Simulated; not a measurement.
Computed with an electronic-structure code, DFT PBE, scalar-relativistic, plane waves, PAW. Several structures of MgGe3N from a search were relaxed, and the powder pattern of one of them was computed from 10° to 70° in 2θ (λ = 1.5406 Å).

Cu Kα1 powder pattern (kinematic, no thermal factors).
2θ (°) (relative intensity): 13.47 (1), 18.57 (1), 18.67 (63), 21.41 (26), 24.51 (56), 26.00 (12), 27.13 (11), 28.42 (14), 30.80 (18), 32.14 (77), 32.39 (18), 35.22 (63), 35.23 (100), 36.48 (50), 37.27 (42), 37.32 (18), 37.65 (28), 37.87 (2), 38.25 (39), 38.41 (28), 40.21 (18), 40.27 (41), 41.19 (28), 41.99 (11), 42.74 (33), 43.62 (25), 43.96 (25), 46.38 (13), 47.97 (3), 48.91 (2), 49.57 (3), 50.23 (6), 50.67 (56), 52.55 (4), 52.59 (3), 53.22 (11), 53.47 (10), 55.81 (5), 56.50 (12), 56.78 (5), 57.14 (4), 57.62 (10), 58.06 (6), 58.81 (5), 59.16 (20), 59.62 (17), 61.01 (13), 61.24 (12), 61.81 (10), 62.23 (4), 64.15 (19), 64.18 (1), 64.97 (12), 65.37 (4), 65.44 (2), 66.14 (19), 67.23 (3), 67.74 (2), 67.81 (18), 68.25 (13), 68.58 (3), 68.75 (4), 68.76 (2), 69.04 (1), 69.29 (15), 69.75 (1)

Question: Which structure gives it?
A.

```
Mg Ge N
1.0
     3.46929    2.00299    2.14659
    -3.46929    2.00299    2.14659
     0.00000   -4.00599    2.14659
Mg Ge N
1 3 1
Direct
  0.92381 0.92381 0.92381
  0.84085 0.37469 0.37469
  0.37469 0.84085 0.37469
  0.37469 0.37469 0.84085
  0.61093 0.61093 0.61093
```

B.

```
Mg Ge N
1.0
     4.94082   -2.76182    0.00000
     4.94082    2.76182    0.00000
    -1.89165    0.00000    6.56930
Mg Ge N
2 6 2
Direct
  0.25751 0.25751 0.61965
  0.74249 0.74249 0.38035
  0.26043 0.73957 0.50000
  0.73957 0.26043 0.50000
  0.11871 0.11871 0.18562
  0.88129 0.88129 0.81439
  0.38765 0.38765 0.11035
  0.61235 0.61235 0.88965
  0.75270 0.24730 0.00000
  0.24730 0.75270 0.00000
```

C.

```
Mg Ge N
1.0
     3.57792    0.00000    0.00000
    -1.78896    3.09857    0.00000
     0.00000    0.00000    8.42914
Mg Ge N
1 3 1
Direct
  0.00000 0.00000 0.02664
  0.33333 0.66667 0.30846
  0.66667 0.33333 0.51027
  0.00000 0.00000 0.69273
  0.33333 0.66667 0.09291
```

Answer: B. Its strongest line, at 2θ = 35.23°, has d = λ/(2 sin θ) = 2.546 Å and is the (1 1 2) reflection of the conventional C2/m cell with a = 9.882 Å, b = 5.524 Å, c = 6.836 Å, β = 106.1°. The others have their strongest lines at 30.7° (P3m1); 32.9° (R3m). In energy it lies 259 meV/atom above the lowest of those shown.

These are computed cells and needn't be stable.

Timing: 3 of the runs behind this (PBE cell relaxation; inputs of 5 to 10 atoms) needed 45 s to 15 min of wall time each, on one thread of Intel Xeon at 2.5 GHz (Skylake/Cascade Lake). Launch command: `dft run input.yaml --threads 1 --pin off --max-ram 2560MiB --backend cpu --events-out ev --progress --plain --runs-dir out`. The hosts were shared with other jobs. The program was a development build.
